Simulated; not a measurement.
Equation of state of lead, fcc

All numbers below come from DFT, LDA (PW92), plane waves (420 eV) with PAW, scalar-relativistic. The PAW files were generated under PBE, with cores re-solved for the functional.

The cell is scaled uniformly from the relaxed one, with fractional coordinates and shape fixed. Energies are extrapolated to zero smearing, pressures are those at the given smearing. Magnetic state: spin not included.

| V (Å³/atom) | E − E₀ (meV/atom) | P (GPa) |
| --- | --- | --- |
| 25.490 | 91.1 | 9.40 |
| 26.649 | 37.9 | 5.57 |
| 27.807 | 9.3 | 2.56 |
| 28.966 | 0.0 | 0.19 |
| 30.125 | 6.0 | -1.69 |
| 31.283 | 24.1 | -3.18 |
| 32.442 | 51.6 | -4.35 |

(1) Fit a third-order Birch-Murnaghan equation.

## Answers

(1) V₀ = 29.04 Å³/atom, B₀ = 52 GPa, B₀′ = 5.0.

Run times: 7 timed runs behind this took 3.5 to 6.2 s of wall time each (median 4.8 s), on one thread (processor not recorded). The program was a development build.
